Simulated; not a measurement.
# Σ5 (310) boundary in fcc Cu with Cr (substitutional): structure and resistance

How much does the Σ5 (310) boundary in fcc Cu with Cr (substitutional) reflect electrons?

Program: an electronic-structure code. Level of theory: plane-wave DFT, PBE, PAW files; relaxation of a bicrystal slab with its lowest layers held; PAW set soft_1, in the first sound run; inputs show where later runs differ. Results are calculated unless marked as measured.

## 1. The starting structure

The cell holds 33 atoms: 32 Cu and 1 Cr. Its edges and angles: a = 5.716 Å, b = 3.615 Å, c = 29.862 Å, α = 90.0°, β = 90.0°, γ = 90.0°. It derives from Cu. built on the (3 1 0) plane; 2 overlapping atoms removed and the grains opened by 0 Å. Vacuum lies along c.

## 2. Relaxing the bicrystal

The boundary is built by mirroring the lower grain in the boundary plane and removing any atoms that overlap; then the Cr is put in at the boundary. A thin bicrystal slab is relaxed first, with the lowest layers held and the upper grain free to shift and open.

Contents of input.yaml:

```yaml
crystal:
  lattice:
    - [5.7157536252, 0.0, 0.0]
    - [0.0, 3.61496, 0.0]
    - [0.0, 0.0, 29.8619869625]
  atoms:
    - { symbol: Cu, position: [0.2000000001, 0.0, 0.1674369494] }
    - { symbol: Cu, position: [0.9000000001, 0.5, 0.1865775164] }
    - { symbol: Cu, position: [0.6000000001, 0.0, 0.2057180834] }
    - { symbol: Cu, position: [0.3000000001, 0.5, 0.2248586504] }
    - { symbol: Cu, position: [1.0e-10, 0.0, 0.2439992174] }
    - { symbol: Cu, position: [0.7000000001, 0.5, 0.2631397844] }
    - { symbol: Cu, position: [0.4000000001, 0.0, 0.2822803515] }
    - { symbol: Cu, position: [0.1, 0.5, 0.3014209185] }
    - { symbol: Cu, position: [0.8, 0.0, 0.3205614855] }
    - { symbol: Cu, position: [0.5, 0.5, 0.3397020525] }
    - { symbol: Cu, position: [0.2, 0.0, 0.3588426195] }
    - { symbol: Cu, position: [0.9, 0.5, 0.3779831865] }
    - { symbol: Cu, position: [0.6, 0.0, 0.3971237535] }
    - { symbol: Cu, position: [0.3, 0.5, 0.4162643205] }
    - { symbol: Cr, position: [0.0, 0.0, 0.4354048875] }
    - { symbol: Cu, position: [0.6, 0.0, 0.4736860216] }
    - { symbol: Cu, position: [0.9, 0.5, 0.4928265886] }
    - { symbol: Cu, position: [0.2, 0.0, 0.5119671556] }
    - { symbol: Cu, position: [0.5, 0.5, 0.5311077226] }
    - { symbol: Cu, position: [0.8, 0.0, 0.5502482896] }
    - { symbol: Cu, position: [0.1, 0.5, 0.5693888566] }
    - { symbol: Cu, position: [0.4000000001, 0.0, 0.5885294236] }
    - { symbol: Cu, position: [0.7000000001, 0.5, 0.6076699906] }
    - { symbol: Cu, position: [1.0e-10, 0.0, 0.6268105576] }
    - { symbol: Cu, position: [0.3000000001, 0.5, 0.6459511246] }
    - { symbol: Cu, position: [0.6000000001, 0.0, 0.6650916917] }
    - { symbol: Cu, position: [0.9000000001, 0.5, 0.6842322587] }
    - { symbol: Cu, position: [0.2000000001, 0.0, 0.7033728257] }
    - { symbol: Cu, position: [0.5000000001, 0.5, 0.7225133927] }
    - { symbol: Cu, position: [0.8000000001, 0.0, 0.7416539597] }
    - { symbol: Cu, position: [0.1000000001, 0.5, 0.7607945267] }
    - { symbol: Cu, position: [0.4000000001, 0.0, 0.7799350937] }
    - { symbol: Cu, position: [0.7000000001, 0.5, 0.7990756607] }
kpoints:
  mp_grid: { grid: [4, 7, 1] }
hamiltonian:
  xc: pbe
  pseudopotentials: { kind: paw, paw: { folder: soft_1 } }
scf:
  occupations: { method: fermi_dirac, width: 0.1 }
relax:
  f_tol: 0.03
  max_steps: 80
  constraints: [{ sites: [0, 1, 2, 3, 4, 5] }]
```

Launch:

```
$ dft run input.yaml --threads 4 --pin off --max-ram 15360MiB --backend cpu --events-out ev --progress --plain --runs-dir out
```

Numbers of over 12 decimals in the logs are rounded to 6 here.

The program printed:

```text
Engine: dft, aarch64-unknown-linux-gnu
Pseudopotentials: kind: paw
Pseudopotential: Cu, paw, valence charge 19, recommended cutoff 420 eV (normal), soft_1/Cu.paw
Pseudopotential: Cr, paw, valence charge 14, recommended cutoff 420 eV (normal), soft_1/Cr.paw
Functional definition: PBE
  parameter kappa = 0.804
  parameter beta = 0.066725
  exchange = pbe_x(kappa = kappa, mu = beta*pi^2/3)
  correlation = pbe_c(beta = beta)
Crystal: 33 atoms, lattice volume = 617.015 Å³
Basis set: ecut = 420 eV, 12021 PW (Γ), exchange–correlation on 80×50×400 points (8 copies of the dense FFT grid, shifted against one another)
Bands: 374, of which v1, the nominal top of the filled ones, is band 311 counted from 1 (310 counted from 0)
Symmetry: 2 space group operations
Space group: Pm (ITA 6), of the structure as read, at distance tolerance 8.5e-5 Å
k-points: 12 of 28 (time reversal used)
Non-local potential: Cu, projectors of the file, l = 0: 3, l = 1: 2, l = 2: 3, l = 3: 1
Non-local potential: Cr, projectors of the file, l = 0: 3, l = 1: 2, l = 2: 3, l = 3: 1
PAW form: soft (Blöchl's): semilocal exchange-correlation on the pseudo side does not see the compensation charge
PAW one-centre angular grid: Cu, 590 points (default); XC on 64 Gauss nodes
PAW one-centre angular grid: Cr, 590 points (default); XC on 64 Gauss nodes
Initial density: superposition of atomic densities (neutral atoms: chi_scale 0, normalization atom)
Initial wavefunctions: pseudopotential atomic-orbital guess
Functional: x = pbe(κ = 0.804, μ = 0.219515), c = pbe(β = 0.066725)
SCF iter   1: F=—  HF=-215405.298337 eV  |F-HF|=—  |Δ(HF+E_count)|=         —  Δρ=2.07e-1  dr2=1.63e2  ethr=3.10e-3  ⟨swp⟩=5.7  Hψ=16282  notcnv=0  defer=202
preconditioner: auto → LDOS  [metal: Δε(μ)=0.023 eV  Ē_g=7.828 eV  σ=0.100 eV  W_gap=0.06  n_scr=210 (ndim 8)  ℏωp=28.3 eV  f_vac=0.327  D(μ)=19.84/eV (n_scr^D=156)  β→1.0]
SCF iter   2: F=—  HF=-215606.084827 eV  |F-HF|=—  |Δ(HF+E_count)|=    2.01e2  Δρ=4.63e-1  dr2=9.39e2  ethr=3.10e-3  ⟨swp⟩=4.0  Hψ=13701  notcnv=0  defer=475  recentre
SCF iter   3: F=—  HF=-215383.731910 eV  |F-HF|=—  |Δ(HF+E_count)|=    2.22e2  Δρ=9.83e-2  dr2=1.48e2  ethr=3.10e-3  ⟨swp⟩=4.2  Hψ=11757  notcnv=0  defer=533
SCF iter   4: F=—  HF=-215376.298383 eV  |F-HF|=—  |Δ(HF+E_count)|=    7.43e0  Δρ=1.57e-2  dr2=1.56e0  ethr=3.10e-3  ⟨swp⟩=3.1  Hψ=8837  notcnv=0  defer=493
SCF iter   5: F=—  HF=-215376.165002 eV  |F-HF|=—  |Δ(HF+E_count)|=   1.33e-1  Δρ=8.40e-3  dr2=8.23e-1  ethr=2.50e-4  ⟨swp⟩=2.0  Hψ=8197  notcnv=0  defer=497
SCF iter   6: F=—  HF=-215376.191360 eV  |F-HF|=—  |Δ(HF+E_count)|=   2.64e-2  Δρ=8.29e-3  dr2=6.33e-1  ethr=1.32e-4  ⟨swp⟩=2.0  Hψ=6130  notcnv=0  defer=497
SCF iter   7: F=—  HF=-215376.186421 eV  |F-HF|=—  |Δ(HF+E_count)|=   4.94e-3  Δρ=4.70e-3  dr2=1.87e-1  ethr=1.02e-4  ⟨swp⟩=1.2  Hψ=3995  notcnv=0  defer=497
SCF iter   8: F=—  HF=-215376.184297 eV  |F-HF|=—  |Δ(HF+E_count)|=   2.12e-3  Δρ=9.56e-4  dr2=6.77e-3  ethr=3.00e-5  ⟨swp⟩=2.0  Hψ=4274  notcnv=0  defer=497
SCF iter   9: F=—  HF=-215376.183993 eV  |F-HF|=—  |Δ(HF+E_count)|=   3.04e-4  Δρ=5.75e-4  dr2=2.27e-3  ethr=1.09e-6  ⟨swp⟩=2.0  Hψ=6640  notcnv=0  defer=497
SCF iter  10: F=—  HF=-215376.184119 eV  |F-HF|=—  |Δ(HF+E_count)|=   1.26e-4  Δρ=4.96e-4  dr2=4.89e-3  ethr=3.64e-7  ⟨swp⟩=2.0  Hψ=6000  notcnv=0  defer=497
SCF iter  11: F=—  HF=-215376.184107 eV  |F-HF|=—  |Δ(HF+E_count)|=   1.25e-5  Δρ=2.99e-4  dr2=1.68e-3  ethr=3.64e-7  ⟨swp⟩=1.0  Hψ=4095  notcnv=0  defer=497
SCF iter  12: F=—  HF=-215376.184093 eV  |F-HF|=—  |Δ(HF+E_count)|=   1.35e-5  Δρ=6.99e-5  dr2=9.91e-5  ethr=2.70e-7  ⟨swp⟩=1.0  Hψ=3991  notcnv=0  defer=497
SCF iter  13: F=-215376.184099 eV  HF=-215376.184099 eV  |F-HF|=5.87e-7  |Δ(HF+E_count)|=   6.49e-6  Δρ=1.99e-5  dr2=3.42e-6  ethr=3.62e-9  ⟨swp⟩=2.8  Hψ=13082  notcnv=0
SCF 1 converged in 13 iterations: F = -215376.184099 eV  dr2 = 3.42e-6
  greatest PAW one-centre occupation: 1.000 electrons in one spin orbital (limit 2), on the Cr atom at site 14 (counted from 0), in its partial waves of l = 0
relax step   1: F+E_penalty+E_count = -215376.18409891 eV  Δ(F+E_penalty+E_count) = +0.000e0 eV  max|allowed force component| = 7.133e-1 eV/Å  Δτ_max = 0.0000 Å  (13 SCF iters, dr2 threshold 2.25e-5 eV, accepted)
Initial density: handed on by an earlier stage of this run
Initial wavefunctions: those handed on with the density
iter 1 solved again at ethr=4.35e-5 eV; its pass at ethr=3.10e-3 eV (dr2=2.71e-1 eV) is discarded
SCF iter   1: F=—  HF=-215376.358357 eV  |F-HF|=—  |Δ(HF+E_count)|=         —  Δρ=6.02e-3  dr2=2.25e-1  ethr=4.35e-5  ⟨swp⟩=1.8  Hψ=12578  notcnv=0  defer=499
preconditioner: auto → LDOS  [metal: Δε(μ)=0.014 eV  Ē_g=8.564 eV  σ=0.100 eV  W_gap=0.03  n_scr=210 (ndim 8)  ℏωp=28.3 eV  f_vac=0.326  D(μ)=16.17/eV (n_scr^D=108)  β→1.0]
SCF iter   2: F=—  HF=-215376.338576 eV  |F-HF|=—  |Δ(HF+E_count)|=   1.98e-2  Δρ=4.65e-3  dr2=1.01e-1  ethr=3.62e-5  ⟨swp⟩=2.0  Hψ=7594  notcnv=0  defer=499
SCF iter   3: F=—  HF=-215376.343391 eV  |F-HF|=—  |Δ(HF+E_count)|=   4.81e-3  Δρ=5.75e-3  dr2=1.36e-1  ethr=1.63e-5  ⟨swp⟩=2.1  Hψ=7606  notcnv=0  defer=499
SCF iter   4: F=—  HF=-215376.321980 eV  |F-HF|=—  |Δ(HF+E_count)|=   2.14e-2  Δρ=1.16e-3  dr2=6.74e-3  ethr=1.63e-5  ⟨swp⟩=2.0  Hψ=8349  notcnv=0  defer=499
SCF iter   5: F=—  HF=-215376.320586 eV  |F-HF|=—  |Δ(HF+E_count)|=   1.39e-3  Δρ=7.78e-4  dr2=2.62e-3  ethr=1.08e-6  ⟨swp⟩=2.0  Hψ=7514  notcnv=0  defer=499
SCF iter   6: F=—  HF=-215376.320214 eV  |F-HF|=—  |Δ(HF+E_count)|=   3.72e-4  Δρ=1.70e-4  dr2=2.59e-4  ethr=4.21e-7  ⟨swp⟩=2.0  Hψ=6397  notcnv=0  defer=499
SCF iter   7: F=—  HF=-215376.320226 eV  |F-HF|=—  |Δ(HF+E_count)|=   1.18e-5  Δρ=1.22e-4  dr2=9.50e-5  ethr=4.17e-8  ⟨swp⟩=2.0  Hψ=6082  notcnv=0  defer=499
SCF iter   8: F=-215376.320208 eV  HF=-215376.320220 eV  |F-HF|=1.15e-5  |Δ(HF+E_count)|=   5.71e-6  Δρ=4.21e-5  dr2=1.58e-5  ethr=5.11e-9  ⟨swp⟩=2.8  Hψ=15267  notcnv=0
SCF 2 converged in 8 iterations: F = -215376.320208 eV  dr2 = 1.58e-5
relax step   2: F+E_penalty+E_count = -215376.32020839 eV  Δ(F+E_penalty+E_count) = -1.361e-1 eV  max|allowed force component| = 5.712e-1 eV/Å  Δτ_max = 0.0777 Å  (8 SCF iters, dr2 threshold 3.18e-5 eV, accepted)
SCF iter   1: F=—  HF=-215376.559659 eV  |F-HF|=—  |Δ(HF+E_count)|=         —  Δρ=1.02e-2  dr2=4.66e-1  ethr=9.65e-4  ⟨swp⟩=4.8  Hψ=10573  notcnv=0  defer=499
preconditioner: auto → LDOS  [metal: Δε(μ)=0.011 eV  Ē_g=8.562 eV  σ=0.100 eV  W_gap=0.03  n_scr=210 (ndim 8)  ℏωp=28.3 eV  f_vac=0.327  D(μ)=16.00/eV (n_scr^D=108)  β→1.0]
[...]
SCF iter   9: F=-215376.473014 eV  HF=-215376.473020 eV  |F-HF|=5.37e-6  |Δ(HF+E_count)|=   2.52e-6  Δρ=3.23e-5  dr2=9.59e-6  ethr=3.28e-9  ⟨swp⟩=3.0  Hψ=15740  notcnv=0
SCF 3 converged in 9 iterations: F = -215376.473014 eV  dr2 = 9.59e-6
relax step   3: F+E_penalty+E_count = -215376.47301421 eV  Δ(F+E_penalty+E_count) = -1.528e-1 eV  max|allowed force component| = 2.574e-1 eV/Å  Δτ_max = 0.1934 Å  (9 SCF iters, dr2 threshold 2.04e-5 eV, accepted)
[...]
relax step   4: F+E_penalty+E_count = -215376.51138016 eV  Δ(F+E_penalty+E_count) = -3.837e-2 eV  max|allowed force component| = 8.488e-2 eV/Å  Δτ_max = 0.2000 Å  (10 SCF iters, dr2 threshold 1.35e-5 eV, accepted)
SCF iter   1: F=—  HF=-215376.530754 eV  |F-HF|=—  |Δ(HF+E_count)|=         —  Δρ=3.43e-3  dr2=4.51e-2  ethr=1.43e-4  ⟨swp⟩=4.6  Hψ=9475  notcnv=0  defer=508
preconditioner: auto → LDOS  [metal: Δε(μ)=0.011 eV  Ē_g=8.592 eV  σ=0.100 eV  W_gap=0.03  n_scr=210 (ndim 8)  ℏωp=28.3 eV  f_vac=0.328  D(μ)=15.52/eV (n_scr^D=96)  β→1.0]
SCF iter   2: F=—  HF=-215376.519456 eV  |F-HF|=—  |Δ(HF+E_count)|=   1.13e-2  Δρ=1.54e-3  dr2=1.21e-2  ethr=7.26e-6  ⟨swp⟩=2.3  Hψ=8538  notcnv=0  defer=508
SCF iter   3: F=—  HF=-215376.517874 eV  |F-HF|=—  |Δ(HF+E_count)|=   1.58e-3  Δρ=1.54e-3  dr2=8.72e-3  ethr=1.94e-6  ⟨swp⟩=2.7  Hψ=8080  notcnv=0  defer=508
SCF iter   4: F=—  HF=-215376.516246 eV  |F-HF|=—  |Δ(HF+E_count)|=   1.63e-3  Δρ=2.31e-4  dr2=3.68e-4  ethr=1.40e-6  ⟨swp⟩=2.0  Hψ=7372  notcnv=0  defer=508
SCF iter   5: F=—  HF=-215376.516253 eV  |F-HF|=—  |Δ(HF+E_count)|=   6.89e-6  Δρ=2.10e-4  dr2=2.12e-4  ethr=5.92e-8  ⟨swp⟩=2.8  Hψ=8217  notcnv=0  defer=508
SCF iter   6: F=—  HF=-215376.516241 eV  |F-HF|=—  |Δ(HF+E_count)|=   1.18e-5  Δρ=8.47e-5  dr2=6.30e-5  ethr=3.41e-8  ⟨swp⟩=2.0  Hψ=5852  notcnv=0  defer=508
SCF iter   7: F=—  HF=-215376.515281 eV  |F-HF|=—  |Δ(HF+E_count)|=   9.61e-4  Δρ=5.43e-5  dr2=2.56e-5  ethr=1.01e-8  ⟨swp⟩=2.1  Hψ=5762  notcnv=0  defer=508
SCF iter   8: F=—  HF=-215376.515280 eV  |F-HF|=—  |Δ(HF+E_count)|=   2.40e-7  Δρ=2.82e-5  dr2=7.13e-6  ethr=4.12e-9  ⟨swp⟩=1.9  Hψ=5426  notcnv=0  defer=508
SCF iter   9: F=—  HF=-215376.515280 eV  |F-HF|=—  |Δ(HF+E_count)|=   1.97e-7  Δρ=1.04e-5  dr2=9.19e-7  ethr=1.15e-9  ⟨swp⟩=1.8  Hψ=4701  notcnv=0  defer=508
SCF iter  10: F=—  HF=-215376.515280 eV  |F-HF|=—  |Δ(HF+E_count)|=   7.77e-8  Δρ=4.49e-6  dr2=1.85e-7  ethr=1.48e-10  ⟨swp⟩=2.0  Hψ=5638  notcnv=0  defer=508
SCF iter  11: F=-215376.515280 eV  HF=-215376.515280 eV  |F-HF|=4.82e-8  |Δ(HF+E_count)|=   5.09e-8  Δρ=2.22e-6  dr2=3.63e-8  ethr=1.61e-11  ⟨swp⟩=3.4  Hψ=11082  notcnv=0
SCF 5 converged in 11 iterations: F = -215376.515280 eV  dr2 = 3.63e-8
relax step   5: F+E_penalty+E_count = -215376.51528037 eV  Δ(F+E_penalty+E_count) = -3.900e-3 eV  max|allowed force component| = 2.936e-2 eV/Å  Δτ_max = 0.0679 Å  (11 SCF iters, accepted)
SCF converged after 11 iterations
Free energy (F): -215376.515280 eV
Harris-Foulkes:  -215376.515280 eV  (|F-HF|=4.82e-8)
Internal energy: -215376.004775 eV  (E = F + TS)
E sigma→0 (E₀):  -215376.260028 eV
Entropy (-TS):   -0.510505 eV (-15.470 meV/atom)
Fermi energy:    8.812123 eV
--- Per-component energies (eV) ---
  E_band       = -16560.019078
  E_kinetic    = 8664.403779
  E_local      = -1137347.856724  (includes V_loc(G=0)·N_el)
  E_nonlocal   = 28553.909382
  E_hartree    = 555297.216247
  E_xc         = -2307.855026
  E_vxc        = -2976.568197  (∫ρ·V_xc dr)
  E_paw        = -59327.109699  (= ΣΔE_a)
  E_vpaw       = -24048.296154  (= ΣTr[D̂ρ^β])
  E_aug_tail   = 0.032046  (compensation charges beyond the density's cutoff)
  E_ewald      = 391091.255218
  E_smearing   = -0.510505  (= −TS)
  E_closure    = 0.000000  (closes the sum)
  Σ components = -215376.515280   (vs F -215376.515280, Δ=0.00e0)
--- Forces (eV/Å), atoms counted from 1 ---
  atom   1  Cu    -0.12543980     0.00000000     0.57585312
  atom   2  Cu     0.05389007     0.00000000     0.14740227
  atom   3  Cu    -0.03081284     0.00000000    -0.07504641
  atom   4  Cu     0.12451183     0.00000000    -0.37401689
  atom   5  Cu    -0.00335536     0.00000000    -0.21955502
  atom   6  Cu    -0.03259788     0.00000000    -0.05221836
  atom   7  Cu    -0.00286531     0.00000000    -0.00477339
  atom   8  Cu    -0.00302290     0.00000000    -0.00335546
  atom   9  Cu    -0.00152109     0.00000000     0.00468428
  atom  10  Cu     0.00124263     0.00000000    -0.00126539
  atom  11  Cu     0.00573642     0.00000000     0.01482422
  atom  12  Cu    -0.00104039     0.00000000     0.01987656
  atom  13  Cu     0.01056769     0.00000000     0.00781405
  atom  14  Cu    -0.00524647     0.00000000    -0.00146152
  atom  15  Cr    -0.02935614     0.00000000    -0.02743313
  atom  16  Cu     0.01416900     0.00000000    -0.01958433
  atom  17  Cu     0.00149333     0.00000000     0.00122338
  atom  18  Cu     0.00866401     0.00000000     0.01087624
  atom  19  Cu     0.00337515     0.00000000    -0.00647256
  atom  20  Cu    -0.00192487     0.00000000    -0.00292118
  atom  21  Cu    -0.00171419     0.00000000    -0.00143332
  atom  22  Cu     0.00043657     0.00000000    -0.00155519
  atom  23  Cu     0.00219445     0.00000000     0.00013990
  atom  24  Cu     0.00178172     0.00000000    -0.00123698
  atom  25  Cu     0.00133520     0.00000000     0.00164758
  atom  26  Cu     0.00037140     0.00000000    -0.00230922
  atom  27  Cu     0.00093217     0.00000000    -0.00061904
  atom  28  Cu     0.00112352     0.00000000     0.00046344
  atom  29  Cu     0.00025707     0.00000000     0.00273913
  atom  30  Cu     0.00167820     0.00000000     0.00713929
  atom  31  Cu     0.00152060     0.00000000     0.00240111
  atom  32  Cu     0.00244646     0.00000000     0.00136923
  atom  33  Cu     0.00114254     0.00000000    -0.00327957
  max |Σ_I F_I| component: 8.32e-5 eV/Å
--- Relaxed structure (5 steps of the walk, 5 accepted, 0 SCFs on fresh bases) ---
  F+E_penalty+E_count = -215376.51528037 eV   max|allowed force component| = 2.936e-2 eV/Å
  atoms:
    - { symbol: Cu, position: [0.200000, 0.0, 0.1674369494] }
    - { symbol: Cu, position: [0.9000000001, 0.5, 0.186578] }
    - { symbol: Cu, position: [0.6000000001, 0.0, 0.205718] }
    - { symbol: Cu, position: [0.3000000001, 0.5, 0.224859] }
    - { symbol: Cu, position: [9.999999999999999e-11, 0.0, 0.243999] }
    - { symbol: Cu, position: [0.700000, 0.5, 0.263140] }
    - { symbol: Cu, position: [0.401305, 0.0, 0.283241] }
    - { symbol: Cu, position: [0.104069, 0.5, 0.302072] }
    - { symbol: Cu, position: [0.805810, 0.0, 0.320634] }
    - { symbol: Cu, position: [0.501644, 0.5, 0.340562] }
    - { symbol: Cu, position: [0.205850, 0.0, 0.361519] }
    - { symbol: Cu, position: [0.908256, 0.5, 0.379443] }
    - { symbol: Cu, position: [0.598789, 0.0, 0.394638] }
    - { symbol: Cu, position: [0.312020, 0.5, 0.433915] }
    - { symbol: Cr, position: [-0.011051, 0.0, 0.433777] }
    - { symbol: Cu, position: [0.596490, 0.0, 0.473371] }
    - { symbol: Cu, position: [0.904586, 0.5, 0.488285] }
    - { symbol: Cu, position: [0.202220, 0.0, 0.506430] }
    - { symbol: Cu, position: [0.497213, 0.5, 0.527367] }
    - { symbol: Cu, position: [0.803064, 0.0, 0.547271] }
    - { symbol: Cu, position: [0.101974, 0.5, 0.566061] }
    - { symbol: Cu, position: [0.399984, 0.0, 0.585094] }
    - { symbol: Cu, position: [0.698513, 0.5, 0.604779] }
    - { symbol: Cu, position: [-0.00252313, 0.0, 0.624015] }
    - { symbol: Cu, position: [0.296357, 0.5, 0.643349] }
    - { symbol: Cu, position: [0.594635, 0.0, 0.662957] }
    - { symbol: Cu, position: [0.891362, 0.5, 0.682136] }
    - { symbol: Cu, position: [0.188689, 0.0, 0.701140] }
    - { symbol: Cu, position: [0.489648, 0.5, 0.720261] }
    - { symbol: Cu, position: [0.798856, 0.0, 0.741551] }
    - { symbol: Cu, position: [0.092893, 0.5, 0.759661] }
    - { symbol: Cu, position: [0.391284, 0.0, 0.776027] }
    - { symbol: Cu, position: [0.683477, 0.5, 0.793562] }
```

Run time: 14 min. Hardware: 4 threads of Arm Neoverse V1, shared host; peak memory 5 GiB; 53 min of CPU time.

This run has no spin polarisation, although Cr can carry a moment.

Relaxation path:

```csv
step,energy less that of the first step (eV),largest force component (eV/Å)
1,0.0000,0.7133
2,-0.1361,0.5712
3,-0.2889,0.2574
4,-0.3273,0.0849
5,-0.3312,0.0294
```

The run keeps the 2 symmetry operations that it works with, so distortions that break them were not tested.

The atoms that moved most (Å):

```csv
atom,dx,dy,dz,length
Cu14,0.069,0.000,0.527,0.532
Cu33,-0.094,0.000,-0.165,0.190
Cu18,0.013,0.000,-0.165,0.166
Cu17,0.026,0.000,-0.136,0.138
Cu32,-0.050,0.000,-0.117,0.127
Cu19,-0.016,0.000,-0.112,0.113
Cu22,0.000,0.000,-0.103,0.103
Cu21,0.011,0.000,-0.099,0.100
```

This step gave:

```
free energy             : -215376.5153 eV
energy at zero smearing : -215376.2600 eV
Fermi energy            : 8.812 eV
```

The largest force component on a free atom ends at 0.029 eV/Å, under the tolerance of 0.03, after 5 steps.

(Continued in part 2 of 2.)

[Logs are printed without paths, hosts, clocks, repeated set-up lines and the standing remarks that a program may print on its own settings, such as how far it seeks lower states.]

[Hosts, paths, dates, database ids (printed as entryN), source tags and the programs' standing remarks are cut or masked in the printed files.]
